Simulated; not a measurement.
Computed with an electronic-structure code, DFT PBE, scalar-relativistic, plane waves, PAW. All cells share a 420 eV cutoff and Γ-centred k meshes spaced at most about 0.3 Å⁻¹ (about 0.25 or finer for metals, 2π included). No spin polarisation in the final relaxations.

Temperature and zero-point effects are left out.

Two relaxed structures of B:

1.

```cif
data_structure
_symmetry_space_group_name_H-M 'R32:H'
_symmetry_Int_Tables_number 155
_cell_length_a 5.6453
_cell_length_b 5.6453
_cell_length_c 6.6607
_cell_angle_alpha 90.000
_cell_angle_beta 90.000
_cell_angle_gamma 120.000
_cell_volume 183.84
loop_
_atom_site_label
_atom_site_type_symbol
_atom_site_symmetry_multiplicity
_atom_site_Wyckoff_symbol
_atom_site_fract_x
_atom_site_fract_y
_atom_site_fract_z
_atom_site_occupancy
B1 B 18 f 0.05777 0.21523 0.70769 1
B2 B 9 e 0.70334 0.00000 0.50000 1
```

2.

```cif
data_structure
_symmetry_space_group_name_H-M 'Pmm2'
_symmetry_Int_Tables_number 25
_cell_length_a 2.7965
_cell_length_b 3.4146
_cell_length_c 3.3153
_cell_angle_alpha 90.000
_cell_angle_beta 90.000
_cell_angle_gamma 90.000
_cell_volume 31.66
loop_
_atom_site_label
_atom_site_type_symbol
_atom_site_symmetry_multiplicity
_atom_site_Wyckoff_symbol
_atom_site_fract_x
_atom_site_fract_y
_atom_site_fract_z
_atom_site_occupancy
B1 B 2 g 0.00000 0.74710 0.07950 1
B2 B 1 c 0.50000 0.00000 0.84700 1
B3 B 1 a 0.00000 0.00000 0.57651 1
```

Question: Which would you expect to be lower, and how large is the difference?

Answer: Cell 2 is lower, by 187 meV/atom. Cell 1 has space group R32 (No. 155), 6.8 Å³/atom and no gap on its mesh; cell 2 has space group Pmm2 (No. 25), 7.9 Å³/atom and no gap. Counting all near atoms (those within 1.25 times the shortest such distance or 1.15 times the sum of covalent radii; a plus sign parts nearer from farther groups; a slash parts the counts of unlike sites), cell 1 has B 4+2/7 and cell 2 has B 2+4/6. The lower one is the more open, so pressure narrows the difference. In cell 1, around B on a site of symmetry 1 lie 5 B at 1.75–1.89 Å, 2 B at 2.03–2.09 Å and 1 B at 2.23 Å; around B on a site of symmetry 2 lie 4 B at 1.75–1.82 Å, 2 B at 2.09 Å and 4 B at 2.23–2.25 Å. In cell 2, around B on a site of symmetry m lie 6 B at 1.69–1.88 Å; B on a site of symmetry mm2 is surrounded by 2 B at 1.66 Å and 4 B at 1.82 Å; B on a second site of symmetry mm2 has 2 B at 1.66 Å and 4 B at 1.86–1.88 Å. Both come from invented guesses. A third cell relaxed alike, in Cmce, lies 188 meV/atom below the lower of the two. The part of the Crystallography Open Database at hand lists B in space groups No. 58, 134, 166; no cell shown has one of them.

Cells relaxed within their symmetry can be saddle points.

Time and hardware: 3 of the runs behind this (PBE cell relaxation; inputs of 4 to 9 atoms) took 97 s to 3.4 min of wall time each, on one thread of Arm Neoverse V1 or Arm Neoverse V2. Launch command: `dft run input.yaml --threads 1 --pin off --max-ram 2560MiB --backend cpu --events-out ev --progress --plain --runs-dir out`. The hosts were shared, and the program was a development build.
